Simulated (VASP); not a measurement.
# VASP 6.6.1 run: BaH₂

INCAR

```
ISMEAR = 0
ENCUT = 520
LREAL = .FALSE.
SIGMA = 0.01
NELMDL = 0
NELM = 120
GGA = PS
EDIFF = 1E-7
ISIF = 2
IBRION = -1
LWAVE = .FALSE.
PREC = Accurate
NSW = 0
NBANDS = 13
LASPH = .TRUE.
LCHARG = .FALSE.
```

KPOINTS

```
KPOINTS created by Atomic Simulation Environment
0
Monkhorst-Pack
6 6 6
0 0 0
```

POSCAR

```
Ba H
 1.0000000000000000
     0.0657000000000000    3.1690999999999998    3.1050000000000000
     3.1661999999999999   -0.0024000000000000    3.1730999999999998
     3.1448999999999998    3.2159000000000000    0.0189000000000000
 Ba  H
   1   2
Cartesian
  6.2348826899999992  3.3412155499999998  3.3257277899999997
  1.4386493699999998  1.5030100899999999  1.6378761300000000
  4.6865779199999995  4.6452070200000000  4.8711306299999997
```

The recommended PBE PAW datasets give the neutral cell 12 valence electrons.

Command

```
mpirun -np 1 vasp_std
```

Problem. Predict the outcome of this run.

Solution. It converged. Results: gap between bands v and c on the k mesh 1.46 eV; least direct gap on the k mesh 2.00 eV; pressure 0.2 GPa; largest force 0.57 eV/Å. Band v is the last that the valence electrons fill when counted band by band, and c is the next.

OSZICAR

```
N       E                     dE             d eps       ncg     rms          rms(c)
DAV:   1     0.505244360507E+02    0.50524E+02   -0.51525E+03  2808   0.779E+02
DAV:   2    -0.764915286018E+01   -0.58174E+02   -0.54938E+02  3540   0.144E+02
DAV:   3    -0.107918594119E+02   -0.31427E+01   -0.31276E+01  4065   0.337E+01
DAV:   4    -0.108684560972E+02   -0.76597E-01   -0.76587E-01  3381   0.490E+00
DAV:   5    -0.108698489041E+02   -0.13928E-02   -0.13928E-02  3862   0.537E-01    0.535E+00
DAV:   6    -0.101683051912E+02    0.70154E+00   -0.39553E-01  3213   0.319E+00    0.288E+00
DAV:   7    -0.999798371274E+01    0.17032E+00   -0.49602E-01  3438   0.336E+00    0.767E-01
DAV:   8    -0.100141111491E+02   -0.16127E-01   -0.53423E-02  3043   0.129E+00    0.297E-01
DAV:   9    -0.100153106287E+02   -0.11995E-02   -0.77084E-03  3488   0.489E-01    0.193E-01
DAV:  10    -0.100153924711E+02   -0.81842E-04   -0.20890E-03  3103   0.236E-01    0.176E-02
DAV:  11    -0.100154248121E+02   -0.32341E-04   -0.16586E-04  3668   0.677E-02    0.164E-02
DAV:  12    -0.100154255301E+02   -0.71801E-06   -0.10957E-05  3243   0.192E-02    0.555E-03
DAV:  13    -0.100154283274E+02   -0.27974E-05   -0.52940E-06  3238   0.105E-02    0.225E-03
DAV:  14    -0.100154282257E+02    0.10174E-06   -0.44289E-07  3523   0.361E-03    0.344E-04
DAV:  15    -0.100154282549E+02   -0.29226E-07   -0.39263E-08  3222   0.112E-03
   1 F= -.10015428E+02 E0= -.10015428E+02  d E =-.803807E-12
```

The shifted mesh misses Γ, so a band edge there is missed.

On sound settings PBEsol gives a gap of 1.14 eV on its mesh and a pressure of 0.2 GPa for the intended cell.

The VASP run behind this (3 atoms in its input) took 35 s of wall time on one MPI rank of Intel Xeon 6975P-C. The host was shared with other jobs, which can slow a run.
